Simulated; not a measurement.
# Au at a changed volume: ¹⁹⁷Au nuclear quadrupole resonance

Cell: a COD entry, relaxed with PBE at fixed cell and then changed (volume scaled by 1.04, ions relaxed).

```xyz
2
Lattice="2.9382 0.0000 0.0000 -1.4691 2.5445 0.0000 0.0000 0.0000 4.9442" Properties=species:S:1:pos:R:3 pbc="T T T"
Au    0.0000    1.6963    3.7082
Au    1.4691    0.8482    1.2361
```

Atom numbers follow the list; atoms alike are taken as one site, whose name carries the number of the first.

All values are calculated (DFT, PBE, plane waves and PAW, scalar-relativistic, 420 eV cutoff, Γ-centred 18×18×10 k-points, Fermi–Dirac smearing 0.05 eV), not measured.

¹⁹⁷Au: I = 3/2, Q = 547.0 mb (year-2017 value). Static lattice, zero field.

Task: At which frequencies do the ¹⁹⁷Au NQR lines lie?

Result: For I = 3/2 there is one line, ν = (|C_Q|/2)(1 + η²/3)^½.

| site | atoms | V_zz (10²¹ V/m²) | C_Q (MHz) | η | line frequencies (MHz) |
| --- | --- | --- | --- | --- | --- |
| Au | 1, 2 | 0.81 | 10.7 | 0.00 | 5.36 |

An axis of threefold or higher order runs through Au, so V_zz lies along it and η is zero.

The run finds no gap above 0.1 eV (a metal, or nearly one), so the gradients can move by 10 % or more with the k-mesh. Spin–orbit coupling is left out, which by the program's warning shifts gradients at and beside heavy atoms such as Au by some per cent, and by up to a factor of two.

The relaxation (1 step) took 12 s of wall time (12 s of CPU time) and 0.46 GiB at its peak, on 1 thread of Arm Neoverse V1 (aarch64; 8 cores open to the job, memory cap 3.0 GiB, no GPU), a shared host with a load of 0.5 a core.
